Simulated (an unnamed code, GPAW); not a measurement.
GeCl2: GLLB-SC, run from Python

These are simulated results from GPAW 26.7.0, not measurements. The cell was built from a prototype and was relaxed with r2SCAN in plane waves (unnamed code). It may be hypothetical. It is a single sheet, repeated along a and b, with vacuum along c. All runs are without spin polarisation.

In-plane lattice: a = 3.741 Å, b = 3.741 Å, γ = 120.0°; thickness between the outer nuclei 3.28 Å. Ge is surrounded by 6 Cl at 2.71 Å; Cl is surrounded by 3 Ge at 2.71 Å.

GLLB-SC is a model potential. Its fundamental gap is the Kohn-Sham gap plus a derivative discontinuity, which the script evaluates at the band edges among the listed k points. Its total energy isn't variational and serves nothing here.

The script, run.py:

```python
import json
from ase import Atoms
from gpaw import GPAW, PW, FermiDirac

atoms = Atoms(['Ge', 'Cl', 'Cl'],
              cell=[[3.74141084, 0.0, 0.0], [-1.87070542, 3.24015683, 0.0], [0.0, 0.0, 29.4163444]],
              scaled_positions=[[0.333333333, 0.666666667, 0.30595236], [0.666666667, 0.333333333, 0.361767973], [0.666666667, 0.333333333, 0.250136748]],
              pbc=True)
calc = GPAW(mode=PW(400), xc='GLLBSC', kpts={'size': (6, 6, 1), 'gamma': True},
            occupations=FermiDirac(0.02), maxiter=100, legacy_gpaw=True, txt='gpaw.txt')
atoms.calc = calc
res = {'energy': atoms.get_potential_energy(force_consistent=True)}
res['electrons'] = calc.get_number_of_electrons()
res['k'] = calc.get_ibz_k_points().tolist()
res['levels'] = [calc.get_eigenvalues(kpt=i).tolist() for i in range(len(res['k']))]
points = [[0.0, 0.0, 0.0], [0.5, 0.0, 0.0], [0.333333, 0.333333, 0.0], [0.140625, 0.140625, 0.0]]
bands = calc.fixed_density(kpts=points, symmetry='off', nbands=round(res['electrons']) // 2 + 6, convergence={'bands': -2}, txt='bands.txt')
res['points'] = [bands.get_eigenvalues(kpt=i).tolist() for i in range(len(points))]
homo, lumo = bands.get_homo_lumo()
potential = calc.hamiltonian.xc.response.calculate_discontinuity_potential(homo, lumo)
res['discontinuity'] = bands.hamiltonian.xc.response.calculate_discontinuity(potential)
json.dump(res, open('results.json', 'w'))
print('free energy (eV):', round(res['energy'], 5))
```

Command: `python run.py`.

The log gpaw.txt, trimmed of paths, versions and times, then the last line on the terminal. An iter line gives the energy in eV and the logarithms of the changes of orbitals (plane waves alone) and density (c: converged):

```
___ ___ ___ _ _ _
 |   |   |_  | | | |

 | | | | | . | | | |

 |__ |  _|___|_____|  26.7.0
 |___|_|

Input parameters:
  kpts: {gamma: True,
         size: (6, 6, 1)}
  maxiter: 100
  mode: {ecut: 400.0,
         name: pw}
  occupations: {fixmagmom: False,
                name: fermi-dirac,
                width: 0.02}
  xc: GLLBSC

System changes: positions, numbers, cell, pbc, initial_charges, initial_magmoms

Initialize ...

species:
  Ge:
    name:    Germanium
    Z:       32.0
    valence: 4
    core:    28
    charge:  0.0  # [|e|]
    compensation charges:
      type: gauss
      rc: 0.32  # [Å]
      lmax: 2
    cutoffs:
      filter: 1.77  # [Å]
      core: 3.42  # [Å]
    projectors
    | kind |    occ | energy [eV] | rcut [Å] |

    |------|--------|-------------|----------|

    |   4s |  2.000 |     -13.001 |    1.005 |

    |   4p |  2.000 |      -5.408 |    1.005 |

    |    s |        |      14.211 |    1.005 |

    |    p |        |      21.803 |    1.005 |

    |    d |        |       0.000 |    1.005 |

    Using partial waves for Ge as LCAO basis

  Cl:
    name:    Chlorine
    Z:       17.0
    valence: 7
    core:    10
    charge:  0.0  # [|e|]
    compensation charges:
      type: gauss
      rc: 0.25  # [Å]
      lmax: 2
    cutoffs:
      filter: 1.40  # [Å]
      core: 1.49  # [Å]
    projectors
    | kind |    occ | energy [eV] | rcut [Å] |

    |------|--------|-------------|----------|

    |   3s |  2.000 |     -24.525 |    0.794 |

    |   3p |  5.000 |     -12.463 |    0.794 |

    |    s |        |       2.686 |    0.794 |

    |    p |        |      14.748 |    0.794 |

    |    d |        |       0.000 |    0.794 |

    Using partial waves for Cl as LCAO basis

Reference energy: -82126.349242  # eV

Spin-paired calculation

Convergence criteria:
 Maximum [total energy] change in last 3 cyles: 0.0005 eV / valence electron
 Maximum integral of absolute [dens]ity change: 0.0001 electrons / valence electron
 Maximum integral of absolute [eigenst]ate change: 4e-08 eV^2 / valence electron
 Maximum number of scf [iter]ations: 100
 (Square brackets indicate name in SCF output, whereas a 'c' in
 the SCF output indicates the quantity has converged.)

Symmetries present (total): 2

  ( 1  0  0)  (-1  0  0)
  ( 0  1  0)  ( 1  1  0)
  ( 0  0  1)  ( 0  0  1)

36 k-points: 6 x 6 x 1 Monkhorst-Pack grid + [1/12,1/12,0.000000]
13 k-points in the irreducible part of the Brillouin zone
       k-points in crystal coordinates                weights
   0:     0.00000000    0.00000000    0.00000000          1/36
   1:     0.00000000    0.16666667    0.00000000          2/36
   2:     0.00000000    0.33333333    0.00000000          2/36
   3:     0.00000000    0.50000000    0.00000000          1/36
   4:     0.16666667    0.00000000    0.00000000          4/36
   5:     0.16666667    0.16666667    0.00000000          4/36
   6:     0.16666667    0.50000000    0.00000000          4/36
   7:     0.33333333   -0.16666667    0.00000000          2/36
   8:     0.33333333    0.00000000    0.00000000          4/36
   9:     0.33333333    0.33333333    0.00000000          2/36
          ...
  12:     0.50000000    0.50000000    0.00000000          2/36

Wave functions: Plane wave expansion
  Cutoff energy: 400.000 eV
  Number of coefficients (min, max): 6395, 6552
  Pulay-stress correction: 0.000000 eV/Ang^3 (de/decut=0.000000)
  Using FFTW library
  ScaLapack parameters: grid=1x1, blocksize=None
  Wavefunction extrapolation:
    Improved wavefunction reuse through dual PAW basis

Occupation numbers: Fermi-Dirac:
  width: 0.0200  # eV

Eigensolver
   Davidson(niter=2)

Densities:
  Coarse grid: 18*18*140 grid
  Fine grid: 36*36*280 grid
  Total Charge: 0.000000

Density mixing:
  Method: separate
  Backend: msr1
  Linear mixing parameter: 0.05
  old densities: 10
  Width of damping distribution: 1.1
  Damping of long wavelength oscillations: 20

Hamiltonian:
  XC and Coulomb potentials evaluated on a 36*36*280 grid
  Using the GLLBSC Exchange-Correlation functional
  External potential:
    NoExternalPotential

XC parameters: GLLBSC functional being used consists of
  -----------------------------------------------------------------------
  | Weight | Module     | Description                                   |

  -----------------------------------------------------------------------
  |  1.000 | SCREENING  | GGA_X_PBE_SOL with 2 nearest neighbor stencil |

  |  1.000 | RESPONSE   | eps=0.0500 eV                                 |

  |  1.000 | XC         | GGA_C_PBE_SOL with 2 nearest neighbor stencil |

  -----------------------------------------------------------------------

Total number of cores used: 1

Number of atoms: 3
Number of atomic orbitals: 12
Number of bands in calculation: 12
Number of valence electrons: 18
Bands to converge: occupied

... initialized

Initializing position-dependent things.

Density initialized from atomic densities
Creating initial wave functions:
  12 bands from LCAO basis set
Positions:
   0 Ge    -0.000000    2.160105    9.000000    ( 0.0000,  0.0000,  0.0000)
   1 Cl     1.870705    1.080052   10.641891    ( 0.0000,  0.0000,  0.0000)
   2 Cl     1.870705    1.080052    7.358109    ( 0.0000,  0.0000,  0.0000)

Unit cell:
           periodic     x           y           z      points  spacing
  1. axis:    yes    3.741411    0.000000    0.000000    18     0.1800
  2. axis:    yes   -1.870705    3.240157    0.000000    18     0.1800
  3. axis:    yes    0.000000    0.000000   29.416344   140     0.2101

  Lengths:   3.741411   3.741411  29.416344
  Angles:   90.000000  90.000000 120.000000

Effective grid spacing dv^(1/3) = 0.1988

iter:   1   -12.954931
iter:   2   -12.101054   -1.06  -0.96
iter:   3   -11.047932   -1.45  -1.02
iter:   4   -10.681407   -2.04  -1.36
iter:   5   -10.443084   -2.18  -1.45
iter:   6   -10.310695   -2.75  -1.74
iter:   7   -10.362738   -3.59  -2.69
iter:   8   -10.328212   -4.20  -2.54
iter:   9   -10.352494   -4.66  -2.84
iter:  10   -10.344986   -5.29  -3.05
iter:  11   -10.345196c  -5.89  -3.22
iter:  12   -10.355865   -5.46  -3.21
iter:  13   -10.351204   -6.24  -3.60
iter:  14   -10.351122c  -6.78  -3.87
iter:  15   -10.351265c  -7.12  -4.25c
iter:  16   -10.351206c  -7.85c -4.62c

Converged after 16 iterations.

Energy contributions relative to reference atoms: (reference = -82126.349242)

Kinetic:        +48.163173
Potential:      -46.858609
External:        +0.000000
XC:             -12.450188
Entropy (-ST):   -0.000000
Local:           +0.794418
SIC:             +0.000000
--------------------------
Free energy:    -10.351206
Extrapolated:   -10.351206

GLLBSC response reference energy: -7.09978 eV (from HOMO)

Showing only first 2 kpts
 Kpt  Band  Eigenvalues  Occupancy
  0     7     -8.29555    2.00000
  0     8     -7.60418    2.00000
  0     9     -3.05716    0.00000
  0    10     -2.27947    0.00000

  1     7     -8.39851    2.00000
  1     8     -7.17388    2.00000
  1     9     -2.89628    0.00000
  1    10     -2.47279    0.00000

Fermi level: -6.22118

Gap: 3.249 eV
Transition (v -> c):
  (s=0, k=5, n=8, [0.17, 0.17, 0.00]) -> (s=0, k=9, n=9, [0.33, 0.33, 0.00])
Direct/indirect transitions are different
Direct gap: 3.369 eV
Transition at: (s=0, k=9, n=8, [0.33, 0.33, 0.00])

free energy (eV): -10.35121
```

The gap in the log is over the mesh alone; results.json adds the listed points. GLLB-SC gives a gap of 4.57 eV (3.234 eV Kohn-Sham over the listed points plus 1.337 eV discontinuity). On the same cell, plane-wave PBE (unnamed code, 12×12×1 k points and the special points) gives a gap of 2.89 eV and r2SCAN a gap of 3.10 eV; on shared hosts these took about 14 and 34 core-seconds on the 3-atom cell. Semilocal gaps usually lie below measured ones.

The runs are scalar-relativistic, without spin-orbit coupling.
